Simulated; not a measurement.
# Pd3PtS8 (P-1) at 3 levels of theory

One geometry, relaxed with PBE; plane waves with PAW potentials, scalar-relativistic. No spin polarisation. Gaps are the least over mesh and band path; pressure is positive in compression.

Space group P-1 (No. 2). a = 5.486 Å, b = 5.577 Å, c = 9.014 Å, α = 90.51°, β = 90.43°, γ = 90.03°
```json
{"atom": "Pd", "site": "1a", "symmetry": "-1", "x": "0.0000", "y": "0.0000", "z": "0.0000"}
{"atom": "Pd", "site": "1f", "symmetry": "-1", "x": "0.5000", "y": "0.0000", "z": "0.5000"}
{"atom": "Pd", "site": "1g", "symmetry": "-1", "x": "0.0000", "y": "0.5000", "z": "0.5000"}
{"atom": "Pt", "site": "1e", "symmetry": "-1", "x": "0.5000", "y": "0.5000", "z": "0.0000"}
{"atom": "S", "site": "2i", "symmetry": "1", "x": "0.8958", "y": "0.1124", "z": "0.5701"}
{"atom": "S", "site": "2i", "symmetry": "1", "x": "0.6059", "y": "0.8872", "z": "0.0705"}
{"atom": "S", "site": "2i", "symmetry": "1", "x": "0.3940", "y": "0.3876", "z": "0.4300"}
{"atom": "S", "site": "2i", "symmetry": "1", "x": "0.1074", "y": "0.6108", "z": "0.9303"}
```

| level | cutoff (eV) | k mesh | gap (eV) | pressure (GPa) |
| --- | --- | --- | --- | --- |
| PBE | 420 | 6×6×4 | 0.84 | 0.0 |

Task: What comes out on the same cell with r2SCAN, LDA?

Result:
| level | cutoff (eV) | k mesh | gap (eV) | pressure (GPa) |
| --- | --- | --- | --- | --- |
| r2SCAN | 500 | 6×6×4 | 0.99 | -1.8 |
| LDA | 420 | 6×6×4 | 0.77 | -5.5 |

Spin-orbit coupling matters for the bands of heavy elements and is left out. The cell holds layers, chains or molecules and no dispersion correction was added, so their binding is poorly described.

The structure comes from a generated guess; another structure or a mixture of phases may lie lower.

Wall time of the runs with 12 atoms in the input, where recorded: PBE single point, 3.5 min; LDA single point, 3.5 min; PBE cell relaxation, 4.9 min; r2SCAN single point, 6 min. They ran on 4 threads of Intel Xeon at 2.5 GHz (Skylake/Cascade Lake). Launch command: `dft run input.yaml --threads 4 --pin off --max-ram 8192MiB --backend cpu --events-out ev --progress --plain --runs-dir out`. The times give a sense of scale, and aren't a controlled comparison. The hosts were shared, and the program was a development build.
